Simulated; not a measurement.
input.yaml

```yaml
crystal:
  lattice:
    - [2.8001986522, 0.0, 0.0]
    - [-1.4000993261, 2.4250431685, 0.0]
    - [0.0, 0.0, 10.255460643]
  atoms:
    - { symbol: Nb, position: [1.0, 0.0, 0.0] }
    - { symbol: Nb, position: [0.0, 0.0, 0.5] }
    - { symbol: Nb, position: [0.3333333333, 0.6666666667, 0.25] }
    - { symbol: Nb, position: [0.6666666667, 0.3333333333, 0.75] }
hamiltonian:
  xc: revpbe
  pseudopotentials:
    kind: paw
    paw:
      Nb: "pseudopotentials/Nb.paw"
basis:
  ecutwfc: 420
  fft_grid_basis: typed
kpoints:
  mp_grid: { grid: [14, 14, 4], shift: [0, 0, 0] }
magnetization:
  spin_polarized: false
scf:
  occupations: { method: fermi_dirac, width: 0.1 }
  lower_state_search: "off"
output:
  stress: true
  write_density: true
  write_potential: true
  elf: true
  volumetric_format: npy
```

and its output:

```
Engine: dft, aarch64-unknown-linux-gnu
Pseudopotentials: kind: paw
Pseudopotential: Nb, paw, valence charge 13, recommended cutoff 420 eV (normal) 
Functional definition: revPBE
  parameter kappa = 1.245
  parameter beta = 0.06672455060314922
  exchange = pbe_x(kappa = kappa, mu = beta*pi^2/3)
  correlation = pbe_c(beta = beta)
Crystal: 4 atoms, lattice volume = 69.641 Å³
Basis set: ecut = 420 eV, 1343 PW (Γ)
Bands: 32, of which v1, the nominal top of the filled ones, is band 26 counted from 1 (25 counted from 0)
Symmetry: 24 space group operations
Space group: P63/mmc (ITA 194), of the structure as read, at distance tolerance 4.1e-5 Å
k-points: 72 of 784
Non-local potential: Nb, projectors of the file, l = 0: 3, l = 1: 2, l = 2: 2, l = 3: 1
PAW form: soft (Blöchl's): semilocal exchange-correlation on the pseudo side does not see the compensation charge
PAW frozen core: Nb, regenerated for the run's functional, and the local potential with it (the file was generated under x = pbe(κ = 0.804, μ = 0.2195149727645171), c = pbe(β = 0.06672455060314922))
PAW one-centre angular grid: Nb, 590 points (default); XC on 64 Gauss nodes
Initial density: superposition of atomic densities (neutral atoms: chi_scale 0, normalization atom), corrected by the library's trained network
Initial wavefunctions: pseudopotential atomic-orbital guess
Functional: x = revpbe(κ = 1.245, μ = 0.2195149727645171), c = pbe(β = 0.06672455060314922)
SCF iter   1: F=—  HF=-18227.467911 eV  |F-HF|=—  |Δ(HF+E_count)|=         —  Δρ=4.16e-3  dr2=1.42e-2  ethr=1.77e-3  ⟨swp⟩=5.5  Hψ=19203  notcnv=0  defer=31
automatic band count: the SCF goes on with 38 bands, as 32 were too few: the levels above may hold too much charge
SCF iter   2: F=—  HF=-18227.465973 eV  |F-HF|=—  |Δ(HF+E_count)|=   1.94e-3  Δρ=2.49e-3  dr2=4.71e-3  ethr=2.73e-5  ⟨swp⟩=1.0  Hψ=3321  notcnv=0  defer=54
SCF iter   3: F=—  HF=-18227.465503 eV  |F-HF|=—  |Δ(HF+E_count)|=   4.70e-4  Δρ=3.03e-4  dr2=5.27e-5  ethr=9.05e-6  ⟨swp⟩=2.0  Hψ=3156  notcnv=0  defer=54
SCF iter   4: F=—  HF=-18227.465500 eV  |F-HF|=—  |Δ(HF+E_count)|=   2.53e-6  Δρ=6.40e-5  dr2=1.90e-6  ethr=1.01e-7  ⟨swp⟩=2.4  Hψ=4509  notcnv=0  defer=54
SCF iter   5: F=—  HF=-18227.465500 eV  |F-HF|=—  |Δ(HF+E_count)|=   2.12e-7  Δρ=2.18e-5  dr2=1.60e-7  ethr=3.65e-9  ⟨swp⟩=2.5  Hψ=4340  notcnv=0  defer=54
SCF iter   6: F=-18227.465500 eV  HF=-18227.465500 eV  |F-HF|=3.64e-10  |Δ(HF+E_count)|=   5.99e-9  Δρ=2.31e-6  dr2=2.94e-9  ethr=1.92e-10  ⟨swp⟩=10.2  Hψ=14941  notcnv=0
SCF 1 converged in 6 iterations: F = -18227.465500 eV  dr2 = 2.94e-9
SCF converged after 6 iterations
Free energy (F): -18227.465500 eV
Harris-Foulkes:  -18227.465500 eV  (|F-HF|=3.64e-10)
Internal energy: -18227.299425 eV  (E = F + TS)
E sigma→0 (E₀):  -18227.382462 eV
Entropy (-TS):   -0.166075 eV (-41.519 meV/atom)
Fermi energy:    18.899899 eV
--- Per-component energies (eV) ---
  E_band       = -227.911470
  E_kinetic    = 1589.949964
  E_local      = -2716.681780  (includes V_loc(G=0)·N_el)
  E_nonlocal   = 478.807488
  E_hartree    = 853.199083
  E_xc         = -706.309791
  E_vxc        = -856.480464  (∫ρ·V_xc dr)
  E_paw        = -12313.463509  (= ΣΔE_a)
  E_vpaw       = -429.905390  (= ΣTr[D̂ρ^β])
  E_aug_tail   = 0.000029  (compensation charges beyond the density's cutoff)
  E_ewald      = -5412.553340
  E_core_change = -0.247568  (= ΣΔE_core)
  E_smearing   = -0.166075  (= −TS)
  E_closure    = 0.000000  (closes the sum)
  Σ components = -18227.465500   (vs F -18227.465500, Δ=0.00e0)
--- Stress (GPa, compression-positive) ---
       15.645651       0.000000       0.000000
        0.000000      15.645651       0.000000
        0.000000       0.000000      14.378094
  P = ⅓ Tr σ = 15.2231 GPa (152.231 kbar)
--- Band table (eV; the first three rows and the last of 72) ---
  k-point 0: bands = ["-35.7544", "-35.6839", "-35.6599", "-35.5880", "-12.3591", "-11.8115", "-11.7948", "-11.2084", "-10.9499", "-10.9499", "-10.9112", "-10.9112", "-10.8855", "-10.8855", "-10.8463", "-10.8463", "12.6165", "14.2540", "14.2703", "14.8475", "17.5529", "17.5657", "17.7923", "19.1305", "19.1305", "19.2538", "19.2538", "19.4509", "19.4509", "19.5561", "19.5925", "19.5925", "21.8654", "21.8654", "22.5512", "22.5512", "22.8840", "22.8840"]
  k-point 1: bands = ["-35.7483", "-35.7055", "-35.6381", "-35.5943", "-12.3180", "-12.0202", "-11.5805", "-11.2553", "-10.9463", "-10.9463", "-10.9214", "-10.9214", "-10.8752", "-10.8752", "-10.8500", "-10.8500", "12.7522", "13.6892", "14.6594", "14.8483", "17.5023", "17.7394", "17.9410", "19.1544", "19.1544", "19.2492", "19.2492", "19.2739", "19.4522", "19.4522", "19.5602", "19.5602", "21.9404", "21.9404", "22.3789", "22.3789", "23.0815", "23.0815"]
  k-point 2: bands = ["-35.7310", "-35.7310", "-35.6121", "-35.6121", "-12.1999", "-12.1999", "-11.3871", "-11.3871", "-10.9360", "-10.9360", "-10.9360", "-10.9360", "-10.8605", "-10.8605", "-10.8605", "-10.8605", "13.1356", "13.1356", "14.8188", "14.8188", "17.6123", "17.6123", "18.6119", "18.6119", "19.2097", "19.2097", "19.2097", "19.2097", "19.4926", "19.4926", "19.4926", "19.4926", "22.1336", "22.1336", "22.1336", "22.1336", "23.3834", "23.3834"]
  k-point 71: bands = ["-35.3831", "-35.3831", "-35.3572", "-35.3572", "-12.2224", "-12.2224", "-12.1304", "-12.1304", "-11.9662", "-11.9662", "-11.8613", "-11.8613", "-11.4579", "-11.4579", "-11.3954", "-11.3954", "16.0089", "16.0089", "16.8248", "16.8248", "17.2240", "17.2240", "17.3750", "17.3750", "18.4255", "18.4255", "18.5224", "18.5224", "19.9976", "19.9976", "20.9262", "20.9262", "22.9110", "22.9110", "23.4529", "23.4529", "27.9107", "27.9107"]
```

The revPBE equation of state behind this (4 atoms in its input) took 5.3 s of wall time on 2 threads (processor not recorded). The program was a development build.
